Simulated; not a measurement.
Level of theory: DFT PBE, scalar-relativistic, plane waves, PAW. All cells share a 420 eV cutoff and Γ-centred k meshes spaced at most about 0.3 Å⁻¹ (about 0.25 or finer for metals, 2π included). No spin polarisation.

Temperature and zero-point effects are left out.

Question: Order these relaxed structures of Al3Si2I by energy, lowest first, with the energy over the lowest of them.
A.

```
CELL_PARAMETERS angstrom
-2.14291 2.14291 7.63450
2.14291 -2.14291 7.63450
2.14291 2.14291 -7.63450
ATOMIC_POSITIONS crystal
Al 0.25000 0.75000 0.50000
Al 0.75000 0.25000 0.50000
Al 0.00000 0.00000 0.00000
Si 0.83982 0.83982 0.00000
Si 0.16018 0.16018 0.00000
I 0.50000 0.50000 0.00000
```

B.

```
CELL_PARAMETERS angstrom
4.10634 0.00000 0.00000
-2.05317 3.55620 0.00000
0.00000 0.00000 8.78487
ATOMIC_POSITIONS crystal
Al 0.66667 0.33333 0.25831
Al 0.33333 0.66667 0.74169
Al 0.00000 0.00000 0.50000
Si 0.66667 0.33333 0.63583
Si 0.33333 0.66667 0.36417
I 0.00000 0.00000 0.00000
```

Answer: A (0 meV/atom), B (118 meV/atom). Forms: A I4/mmm; B P-3m1. Counting I or Si atoms around Al (for each partner element, those within 1.25 times its shortest distance or 1.15 times the sum of covalent radii, where it is the nearest in units of that sum or under 1.3; a plus sign parts groups by distance over the sum of covalent radii; a slash parts the counts of unlike sites): A has Al 4/6; B has Al 3+3/6. Both come from invented guesses. The lowest form computed isn't among them: it has space group Amm2 (No. 38), 23.7 Å³/atom and lies 19 meV/atom below the best shown. Even the lowest of the cells shown lies +0.04 eV/atom against the elements.

These runs have no spin–orbit coupling, which can matter for I. Cells relaxed within their symmetry can be saddle points. Some structure types and database cells were kept out of the candidates from the start, so a known form may be missing.
